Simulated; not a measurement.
C started on an O site in cubic perovskite SrTiO3, 40 atoms, charge +1

The calculation used DFT, PBEsol, PAW, plane waves.

Command:

```sh
dft run in.yaml --threads 8 --pin off --max-ram 118750MiB --runs-dir r --events-out ev --progress --plain --backend cuda --devices 0, --max-vram 170GiB
```

The input less its lattice and atoms (starting moments on atoms near the defect: 1 μB in all):

```yaml
crystal:
  symmetry: { detect: false }
kpoints:
  mp_grid: { grid: [1, 1, 1], shift: [0.25, 0.25, 0.25] }
hamiltonian:
  xc: pbesol
total_charge: 1
magnetization:
  spin_polarized: true
  initial_magnetization: 1
  spin_locking: { lock_magnetization: hard }
scf:
  occupations: { method: fermi_dirac, width: 0.01 }
relax:
  f_tol: 0.03
  max_steps: 80
  escape_saddle: false
  adjacent_minimum: "off"
output:
  forces: true
  eigenvalues: true
  populations: true
  charged_corrections: { epsilon: 300 }
```

Start:

```
Sr Ti O C
1.0
     7.78282    0.00000    0.00000
     0.00000    7.78282    0.00000
     0.00000    0.00000    7.78282
Sr Ti O C
8 8 23 1
Direct
  0.99943 0.99641 0.00368
  0.00023 0.00386 0.49920
  0.00080 0.49620 0.99634
  0.00282 0.49449 0.50108
  0.49730 0.00050 0.99487
  0.50302 0.99910 0.50284
  0.49523 0.50211 0.99747
  0.50391 0.49805 0.49892
  0.25146 0.25152 0.25152
  0.24446 0.25244 0.74772
  0.24924 0.74984 0.25071
  0.25214 0.74940 0.75061
  0.74744 0.25076 0.25421
  0.74955 0.24908 0.74670
  0.74822 0.74861 0.25239
  0.75110 0.75356 0.74975
  0.25366 0.24927 0.00326
  0.24823 0.75146 0.00332
  0.25346 0.74700 0.49768
  0.75296 0.25394 0.99861
  0.74540 0.24761 0.50016
  0.74984 0.74709 0.00303
  0.74595 0.75080 0.49904
  0.99875 0.25385 0.24650
  0.00214 0.24955 0.74612
  0.00261 0.75091 0.25044
  0.00069 0.75048 0.75068
  0.50346 0.24927 0.24914
  0.50301 0.25003 0.75183
  0.49380 0.75199 0.24584
  0.49822 0.74767 0.74856
  0.25133 0.99978 0.25158
  0.24720 0.99962 0.75281
  0.25237 0.49818 0.25224
  0.25431 0.50287 0.74974
  0.74698 0.99764 0.25193
  0.74757 0.99963 0.75112
  0.75261 0.49705 0.25237
  0.75168 0.49923 0.74941
  0.24473 0.25067 0.49733
```

Steps:

| step | energy less the first (eV) | largest force component (eV/Å) |
| --- | --- | --- |
| start | 0.000 | 4.082 |
| 1 | -0.773 | 1.761 |
| 2 | -0.957 | 0.347 |
| 3 | -0.993 | 0.076 |
| 4 | -1.003 | 0.216 |
| 5 | -1.020 | 0.120 |
| 6 | -1.042 | 0.130 |
| 7 | -1.080 | 0.393 |
| 8 | -1.109 | 0.154 |
| 9 | -1.138 | 0.159 |
| 10 | -1.174 | 0.473 |
| 11 | -1.275 | 1.040 |
| 12 | -1.650 | 1.607 |
| 13 | -2.267 | 1.047 |
| 14 | -2.401 | 0.880 |
| 15 | -2.582 | 0.586 |
| 16 | -2.610 | 0.241 |
| 17 | -2.634 | 0.152 |
| 18 | -2.637 | 0.214 |
| 19 | -2.642 | 0.066 |
| 20 | -2.642 | 0.062 |
| 21 | -2.643 | 0.018 |

A structure on the way, about -0.96 eV from the start:

```
Sr Ti O C
1.0
     7.78282    0.00000    0.00000
     0.00000    7.78282    0.00000
     0.00000    0.00000    7.78282
Sr Ti O C
8 8 23 1
Direct
  0.99718 0.99663 0.00340
  0.99345 0.99179 0.49757
  0.99396 0.50076 0.00118
  0.98860 0.51177 0.49905
  0.50178 0.99898 0.99995
  0.51035 0.98922 0.49902
  0.50254 0.50171 0.99793
  0.50759 0.50757 0.50177
  0.25006 0.25059 0.23913
  0.24580 0.25036 0.75936
  0.25083 0.75077 0.25181
  0.25141 0.74847 0.74903
  0.74921 0.25145 0.25275
  0.74621 0.25032 0.74864
  0.74947 0.75081 0.24855
  0.75180 0.75157 0.75159
  0.25220 0.24896 0.99969
  0.24847 0.75022 0.00066
  0.25085 0.74892 0.49984
  0.75220 0.25125 0.99929
  0.74902 0.24793 0.50023
  0.75088 0.74770 0.00046
  0.74790 0.75024 0.49909
  0.00055 0.25125 0.25175
  0.00137 0.25096 0.74609
  0.00059 0.75088 0.25217
  0.99923 0.74990 0.74754
  0.50136 0.24929 0.25092
  0.49965 0.24892 0.74833
  0.49942 0.74988 0.24844
  0.49977 0.74892 0.74991
  0.25110 0.00138 0.25473
  0.25051 0.00016 0.74648
  0.25024 0.49754 0.25492
  0.24991 0.49897 0.74820
  0.75076 0.99894 0.25049
  0.74995 0.99849 0.75045
  0.75037 0.50047 0.25344
  0.75032 0.50001 0.74753
  0.25038 0.24753 0.49936
```

End:

```xyz
40
Lattice="7.7828 0.0000 0.0000 0.0000 7.7828 0.0000 0.0000 0.0000 7.7828" Properties=species:S:1:pos:R:3 pbc="T T T"
Sr    7.7163    7.7585    0.0480
Sr    7.6381    7.7153    3.7995
Sr    7.6769    3.9086    0.0797
Sr    7.7347    3.8536    3.8657
Sr    3.9767    7.7428    0.0499
Sr    4.0389    7.6907    3.7778
Sr    3.9573    3.9075    0.0720
Sr    3.9271    3.8515    3.8771
Ti    1.9551    1.9169    1.9381
Ti    1.8712    2.0815    6.0565
Ti    1.9471    5.8643    1.9527
Ti    1.9247    5.7225    5.8466
Ti    5.8451    1.9264    1.9305
Ti    5.7698    1.9316    5.8474
Ti    5.8441    5.7873    1.9347
Ti    5.8240    5.8361    5.8246
O     2.0065    1.4403    0.0148
O     1.9602    6.0930    7.7389
O     1.9651    5.5786    3.9305
O     5.8100    2.0382    0.0340
O     5.8726    1.8977    3.9247
O     5.8533    5.7673    0.0059
O     5.8425    5.8876    3.8974
O     7.7757    1.9552    1.9148
O     0.0091    1.9916    6.0006
O     7.7764    5.7474    1.9576
O     0.0551    6.0667    5.8194
O     3.9066    1.8814    1.9742
O     3.8993    2.1207    5.9166
O     3.8996    5.8222    1.9389
O     3.8679    5.9497    5.8327
O     1.8900    7.6763    2.1209
O     1.9716    0.6074    4.7955
O     1.9700    3.8147    1.7797
O     1.8895    3.9516    6.1739
O     5.8683    7.7568    1.8940
O     5.7971    0.0433    5.9196
O     5.8018    3.8778    2.0316
O     5.9121    3.9647    5.7896
C     1.9535    1.7310    4.0068
```

The run converged.

Time: 23 s of wall time on one NVIDIA GB200 with 8 processor threads, on a host shared with other runs; peak host memory 1.7 GiB.

(1) How much energy did the relaxation gain, and which atom moved most?

The moment started at 1 μB and ended at 1.0 μB; no other spin state is shown. The one k point has no symmetry partners, which can distort the end along one axis.

Results:

(1) 2.64 eV in 21 steps, from a start with small random displacements (the gain also holds any tilting of the ideal host); atom 33 (O) moved 1.23 Å, the median atom 0.11 Å (drift of the whole cell removed).
